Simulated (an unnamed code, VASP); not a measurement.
# Hf2N with different potentials

System: Hf₂N (fluorite prototype, strained and with displaced atoms), 3 atoms in the cell.

```
CELL_PARAMETERS angstrom
-2.72842 0.16379 2.73922
0.08336 2.98261 2.98637
-2.90031 2.90735 -0.00809
ATOMIC_POSITIONS crystal
N 0.76788 0.42260 0.48790
Hf 0.02350 0.78330 0.70478
Hf 0.47318 0.23780 0.18789
```

All runs use PBE with spin–orbit coupling; k-mesh 2×2×2 shifted by (0.5, 0.5, 0.5) steps; Fermi–Dirac smearing of 0.15 eV. VASP pressures are printed at a fixed basis; the unnamed code's pressures include its basis correction.

```csv
run,pressure (GPa),Fz on Hf2 (eV/Å)
"unnamed code hand-made PAW, 870 eV",8.52,-3.321
"VASP, N/Hf_pv, 520 eV",7.33,-3.236
"VASP, N/Hf_pv, 680 eV",7.26,-3.237
"unnamed-code norm-conserving, 1143 eV",8.76,-3.327
```

**Question.** What does the all-electron calculation give for these quantities?

**Answer.** Unnamed-code all-electron LAPW: pressure 8.46 GPa, Fz on Hf2 -3.315 eV/Å. All forces:

| atom | Fx (eV/Å) | Fy (eV/Å) | Fz (eV/Å) |
| --- | --- | --- | --- |
| N1 | -0.123 | 0.527 | -0.096 |
| Hf2 | 1.484 | -2.547 | -3.315 |
| Hf3 | -1.361 | 2.021 | 3.412 |

The k-mesh is coarse, so these values belong to this mesh and can lie far from the converged ones. The elements were drawn onto a prototype; most such cells aren't known phases.

Launch command: `vasp_ncl`.
